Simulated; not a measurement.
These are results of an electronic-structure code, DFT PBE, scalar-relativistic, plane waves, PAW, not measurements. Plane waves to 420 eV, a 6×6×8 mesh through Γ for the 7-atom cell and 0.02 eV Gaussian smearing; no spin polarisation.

Energies over the elements count from the elements' standard structures at the same level (O₂ as a molecule), with no fitted energy shifts.

Question: Propose a candidate for a trigonal semiconductor made of Nb and O, with a gap near 2.2 eV, a formation energy near −2.60 eV/atom and about 21 Å³ per atom, in a cell of 7 atoms. Its symmetry should be P-3m1 (No. 164).

Answer: Nb2O5, space group P-3m1 (No. 164). Around Nb lie 4 O at 1.81–1.91 Å and 1 O at 2.19 Å; O on a site of symmetry 3m is surrounded by 1 Nb at 1.81 Å and 1 Nb at 2.19 Å; O on a site of symmetry 2/m has 2 Nb at 1.91 Å.

```cif
data_structure
_symmetry_space_group_name_H-M 'P-3m1'
_symmetry_Int_Tables_number 164
_cell_length_a 6.5767
_cell_length_b 6.5767
_cell_length_c 3.9940
_cell_angle_alpha 90.000
_cell_angle_beta 90.000
_cell_angle_gamma 120.000
_cell_volume 149.61
loop_
_atom_site_label
_atom_site_type_symbol
_atom_site_symmetry_multiplicity
_atom_site_Wyckoff_symbol
_atom_site_fract_x
_atom_site_fract_y
_atom_site_fract_z
_atom_site_occupancy
Nb1 Nb 2 d 0.66667 0.33333 0.55215 1
O1 O 2 d 0.66667 0.33333 0.00438 1
O2 O 3 f 0.50000 0.00000 0.50000 1
```

* Volume per atom: 21.37 Å³
* Density: 2.95 g/cm³
* Energy over the elements: −2.601 eV/atom
* Gap on the 6×6×8 mesh of the 7-atom cell: 2.25 eV

The structure comes from a generated guess, relaxed at this level; another structure or a mixture of phases may lie lower. The answer needn't be unique; the calculation gave this one.

Kohn–Sham gaps at this level usually fall short of measured ones. This cell was reached by moving the atoms of another relaxed cell at random and relaxing again, last within the group found; it had no such test of its own.

Wall-clock times with 7 atoms in the input, where recorded: PBE single point, 3.2 s; PBE cell relaxation, 50 s. They ran on one thread of Arm Neoverse V2. Launch command: `dft run input.yaml --threads 1 --pin off --max-ram 2560MiB --backend cpu --events-out ev --progress --plain --runs-dir out`. This isn't a like-for-like benchmark. The hosts were shared with other jobs. The program was a development build.
